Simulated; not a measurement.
The following input was run with an electronic-structure code.

```yaml
crystal:
  lattice:
    - [3.2240535924, 0.0, 0.0]
    - [-1.6120267962, 2.7921123141, 0.0]
    - [0.0, 0.0, 32.0]
  atoms:
    - { symbol: Ge, position: [0.0, 0.0, 0.5056787611] }
    - { symbol: O, position: [0.3333333333, 0.6666666667, 0.5388095212] }
    - { symbol: S, position: [0.3333333333, 0.6666666667, 0.4555117177] }
  periodic: [true, true, false]
basis:
  ecutwfc: 420
kpoints:
  mp_grid: { grid: [15, 15, 1] }
  band_path:
    path:
      - [0, 0, 0]
      - [0.5, 0, 0]
      - [0.3333333333333, 0.3333333333333, 0]
      - [0, 0, 0]
    npoints: 8
hamiltonian:
  xc: pbe
  dispersion: d3bj
scf:
  occupations: { method: gaussian, width: 0.1 }
output:
  forces: true
  stress: true
  eigenvalues: true
  write_density: true
  write_potential: true
  elf: true
  volumetric_format: npy
relax:
  adjacent_minimum: "off"
  f_tol: 0.01
  max_steps: 40
```

Run as
```bash
dft run input.yaml --threads 1 --pin off --max-ram 3072MiB --backend cpu --events-out ev --progress --plain --runs-dir out
```

Theory: DFT PBE+D3(BJ), scalar-relativistic, plane waves, PAW.

Abridged output (iterations and final results):

```
SCF iter   1: F=—  HF=-5763.044470 eV  |F-HF|=—  |Δ(HF+E_count)|=         —  Δρ=5.42e-3  dr2=4.15e-1  ethr=1.77e-3  ⟨swp⟩=11.0  Hψ=3745  notcnv=0
SCF iter   2: F=—  HF=-5763.059231 eV  |F-HF|=—  |Δ(HF+E_count)|=   1.48e-2  Δρ=6.95e-3  dr2=5.66e-1  ethr=1.60e-3  ⟨swp⟩=3.9  Hψ=944  notcnv=0
SCF iter   3: F=—  HF=-5763.009985 eV  |F-HF|=—  |Δ(HF+E_count)|=   4.92e-2  Δρ=1.75e-3  dr2=2.47e-2  ethr=1.60e-3  ⟨swp⟩=2.5  Hψ=617  notcnv=0
SCF iter   4: F=—  HF=-5763.008582 eV  |F-HF|=—  |Δ(HF+E_count)|=   1.40e-3  Δρ=6.93e-4  dr2=1.19e-3  ethr=9.51e-5  ⟨swp⟩=3.6  Hψ=1022  notcnv=0
SCF iter   5: F=—  HF=-5763.008243 eV  |F-HF|=—  |Δ(HF+E_count)|=   3.38e-4  Δρ=1.57e-4  dr2=7.74e-5  ethr=4.57e-6  ⟨swp⟩=3.3  Hψ=805  notcnv=0
SCF iter   6: F=—  HF=-5763.008276 eV  |F-HF|=—  |Δ(HF+E_count)|=   3.21e-5  Δρ=1.13e-4  dr2=6.73e-5  ethr=2.98e-7  ⟨swp⟩=2.6  Hψ=906  notcnv=0
SCF iter   7: F=—  HF=-5763.008258 eV  |F-HF|=—  |Δ(HF+E_count)|=   1.78e-5  Δρ=4.47e-5  dr2=5.63e-6  ethr=2.59e-7  ⟨swp⟩=3.6  Hψ=955  notcnv=0
SCF iter   8: F=-5763.008256 eV  HF=-5763.008256 eV  |F-HF|=2.38e-7  |Δ(HF+E_count)|=   1.85e-6  Δρ=9.52e-6  dr2=2.10e-7  ethr=9.62e-9  ⟨swp⟩=21.6  Hψ=6086  notcnv=0
SCF 1 converged in 8 iterations: F = -5763.008256 eV  dr2 = 2.10e-7
  Residual-converged pass: ⟨swp⟩=1.1  Hψ=569  notcnv=0  max |occ|·‖R‖ = 7.1e-9 eV (tolerance 1.0e-8 eV) dr2=2.10e-7  dr2_onsite=1.54e-7  max |Δocc| = 6.7e-14
relax step   1: F+E_penalty+E_count = -5763.00825569 eV  Δ(F+E_penalty+E_count) = +0.000e0 eV  max|allowed force component| = 1.257e-1 eV/Å  Δτ_max = 0.0000 Å  (8 SCF iters, dr2 threshold 2.50e-6 eV, accepted)
Initial density: handed on by an earlier stage of this run
Initial wavefunctions: those handed on with the density
SCF iter   1: F=—  HF=-5763.008984 eV  |F-HF|=—  |Δ(HF+E_count)|=         —  Δρ=7.08e-4  dr2=9.63e-4  ethr=3.74e-6  ⟨swp⟩=2.2  Hψ=1719  notcnv=0
SCF iter   2: F=—  HF=-5763.009209 eV  |F-HF|=—  |Δ(HF+E_count)|=   2.25e-4  Δρ=8.28e-4  dr2=3.27e-3  ethr=3.70e-6  ⟨swp⟩=2.9  Hψ=781  notcnv=0
SCF iter   3: F=—  HF=-5763.008871 eV  |F-HF|=—  |Δ(HF+E_count)|=   3.38e-4  Δρ=1.91e-4  dr2=3.66e-4  ethr=3.70e-6  ⟨swp⟩=2.3  Hψ=709  notcnv=0
SCF iter   4: F=—  HF=-5763.008837 eV  |F-HF|=—  |Δ(HF+E_count)|=   3.37e-5  Δρ=5.65e-5  dr2=9.08e-6  ethr=1.41e-6  ⟨swp⟩=2.0  Hψ=520  notcnv=0
SCF iter   5: F=-5763.008835 eV  HF=-5763.008835 eV  |F-HF|=3.12e-7  |Δ(HF+E_count)|=   1.73e-6  Δρ=7.76e-6  dr2=4.32e-7  ethr=3.80e-9  ⟨swp⟩=17.6  Hψ=5708  notcnv=0
SCF 2 converged in 5 iterations: F = -5763.008835 eV  dr2 = 4.32e-7
relax step   2: F+E_penalty+E_count = -5763.00883513 eV  Δ(F+E_penalty+E_count) = -5.794e-4 eV  max|allowed force component| = 5.891e-2 eV/Å  Δτ_max = 0.0093 Å  (5 SCF iters, dr2 threshold 9.88e-7 eV, accepted)
SCF iter   1: F=—  HF=-5763.008998 eV  |F-HF|=—  |Δ(HF+E_count)|=         —  Δρ=2.21e-4  dr2=6.71e-5  ethr=3.16e-6  ⟨swp⟩=2.0  Hψ=1052  notcnv=0
SCF iter   2: F=—  HF=-5763.008994 eV  |F-HF|=—  |Δ(HF+E_count)|=   3.87e-6  Δρ=2.34e-4  dr2=1.82e-4  ethr=2.58e-7  ⟨swp⟩=3.0  Hψ=1027  notcnv=0
SCF iter   3: F=—  HF=-5763.008971 eV  |F-HF|=—  |Δ(HF+E_count)|=   2.30e-5  Δρ=6.18e-5  dr2=3.47e-5  ethr=2.58e-7  ⟨swp⟩=2.0  Hψ=674  notcnv=0
SCF iter   4: F=—  HF=-5763.008968 eV  |F-HF|=—  |Δ(HF+E_count)|=   2.89e-6  Δρ=1.58e-5  dr2=7.38e-7  ethr=1.34e-7  ⟨swp⟩=2.1  Hψ=545  notcnv=0
SCF iter   5: F=-5763.008968 eV  HF=-5763.008968 eV  |F-HF|=6.97e-8  |Δ(HF+E_count)|=   2.38e-7  Δρ=2.75e-6  dr2=9.46e-8  ethr=8.34e-10  ⟨swp⟩=18.5  Hψ=5089  notcnv=0
SCF 3 converged in 5 iterations: F = -5763.008968 eV  dr2 = 9.46e-8
relax step   3: F+E_penalty+E_count = -5763.00896787 eV  Δ(F+E_penalty+E_count) = -1.327e-4 eV  max|allowed force component| = 1.395e-2 eV/Å  Δτ_max = 0.0026 Å  (5 SCF iters, dr2 threshold 2.17e-7 eV, accepted)
SCF iter   1: F=—  HF=-5763.008995 eV  |F-HF|=—  |Δ(HF+E_count)|=         —  Δρ=4.12e-5  dr2=1.46e-5  ethr=1.39e-7  ⟨swp⟩=2.0  Hψ=1104  notcnv=0
SCF iter   2: F=—  HF=-5763.008977 eV  |F-HF|=—  |Δ(HF+E_count)|=   1.82e-5  Δρ=3.25e-5  dr2=2.75e-5  ethr=5.60e-8  ⟨swp⟩=3.6  Hψ=1002  notcnv=0
SCF iter   3: F=—  HF=-5763.008975 eV  |F-HF|=—  |Δ(HF+E_count)|=   1.49e-6  Δρ=2.80e-5  dr2=5.57e-6  ethr=5.60e-8  ⟨swp⟩=2.1  Hψ=532  notcnv=0
SCF iter   4: F=—  HF=-5763.008975 eV  |F-HF|=—  |Δ(HF+E_count)|=   4.26e-7  Δρ=5.43e-6  dr2=2.09e-7  ethr=2.14e-8  ⟨swp⟩=1.9  Hψ=529  notcnv=0
SCF iter   5: F=-5763.008975 eV  HF=-5763.008975 eV  |F-HF|=6.15e-9  |Δ(HF+E_count)|=   3.92e-8  Δρ=1.70e-6  dr2=1.02e-8  ethr=3.85e-10  ⟨swp⟩=16.1  Hψ=4525  notcnv=0
SCF 4 converged in 5 iterations: F = -5763.008975 eV  dr2 = 1.02e-8
relax step   4: F+E_penalty+E_count = -5763.00897498 eV  Δ(F+E_penalty+E_count) = -7.109e-6 eV  max|allowed force component| = 3.850e-4 eV/Å  Δτ_max = 0.0007 Å  (5 SCF iters, accepted)
WARN: The input density's exchange-correlation potential varies sharply where the density is thin. Do not read a vacuum level from v_tot or v_xc, or from such a field of the output density. On a cell that repeats whose density bears no net charge and no dipole along the vacuum's axis use v_es (v_loc + v_h of the components); under efield.dipole_correction with no amplitude use v_es + v_field, which holds any external_charges[].barrier, or the levels of the report's work_function block, which leave it out; under a non-zero efield.amplitude the vacuum is tilted and has no level; on a cell that repeats and bears such a dipole with no correction it is tilted too, and efield.dipole_correction wit ...
SCF converged after 5 iterations
Free energy (F): -5763.008975 eV
Harris-Foulkes:  -5763.008975 eV  (|F-HF|=6.15e-9)
Internal energy: -5763.006335 eV  (E = F + TS)
E sigma→0 (E₀):  -5763.007655 eV
Entropy (-TS):   -0.002640 eV (-0.880 meV/atom)
Fermi energy:    -6.241031 eV
--- Per-component energies (eV) ---
  E_band       = -528.252832
  E_kinetic    = 387.830380
  E_local      = -49113.577498  (includes V_loc(G=0)·N_el)
  E_nonlocal   = 496.911707
  E_hartree    = 24149.651156
  E_xc         = -243.730578
  E_vxc        = -242.697188  (∫ρ·V_xc dr)
  E_paw        = -2779.536529  (= ΣΔE_a)
  E_vpaw       = -356.033270  (= ΣTr[D̂ρ^β])
  E_aug_tail   = 0.002515  (compensation charges beyond the density's cutoff)
  E_ewald      = 21339.933712
  E_disp       = -0.491199  (pairwise vdW)
  E_smearing   = -0.002640  (= −TS)
--- Forces (eV/Å), atoms counted from 1 ---
  atom   1  Ge     0.00000000     0.00000000     0.00038346
  atom   2  O      0.00000000     0.00000000    -0.00027677
  atom   3  S      0.00000000     0.00000000    -0.00011139
--- 2D stress c σ (N/m, compression-positive) ---
       -5.493819       0.000000       0.000000
        0.000000      -5.493819       0.000000
        0.000000       0.000000       0.000000
  P = ½ c Tr σ = -5.4938 N/m
--- Band table (eV; the first three rows and the last of 27) ---
  k-point 0: bands = ["-31.8632", "-31.8632", "-31.8138", "-31.7967", "-31.7967", "-25.2024", "-20.6264", "-13.5445", "-9.2837", "-9.2837", "-8.1825", "-6.9186", "-6.1113", "-6.1113", "-1.6119 (-1.6120°)", "-0.8405", "-0.8313"]
  k-point 1: bands = ["-31.8644", "-31.8611", "-31.8125", "-31.7987", "-31.7971", "-25.1669", "-20.5683", "-13.5435", "-9.5603", "-9.3316", "-8.1693", "-6.8180", "-6.3196", "-6.1987", "-1.4703 (-1.4703°)", "-1.1397", "-0.7134"]
  k-point 2: bands = ["-31.8680", "-31.8551", "-31.8098", "-31.8030", "-31.7981", "-25.0647", "-20.3963", "-13.5641", "-10.1299", "-9.4649", "-8.1971", "-7.4027", "-6.4212", "-6.0025", "-1.8893 (-1.8893°)", "-0.9650", "-0.4319"]
  k-point 26: bands = ["-31.8731", "-31.8347", "-31.8335", "-31.8165", "-31.7784", "-24.1392", "-18.1409", "-15.2119", "-12.4780", "-10.9955", "-10.4418", "-9.6346", "-6.9574", "-5.1271", "-3.1865", "0.0153", "0.8278"]
  ° read free of the cell's end (the report's vacuum.weakly_bound_levels)
--- Relaxed structure (4 steps of the walk, 4 accepted, 0 SCFs on fresh bases) ---
  F+E_penalty+E_count = -5763.00897498 eV   max|allowed force component| = 3.850e-4 eV/Å
  cell:  # Å, volume = 288.0614 Å³
    - [3.22405359, 0.0, 0.0]
    - [-1.61202679, 2.79211231, 0.0]
    - [0.0, 0.0, 32.0]
  atoms:
    - { symbol: Ge, position: [0.0, 0.0, 0.50561326] }
    - { symbol: O, position: [0.33333333, 0.66666666, 0.53865175] }
    - { symbol: S, position: [0.33333333, 0.66666666, 0.45573498] }
```

The relaxation met its thresholds.

Run time: the PBE+D3(BJ) relaxation behind this (3 atoms in its input) needed 56 s on one thread (processor not recorded). The program was a development build.
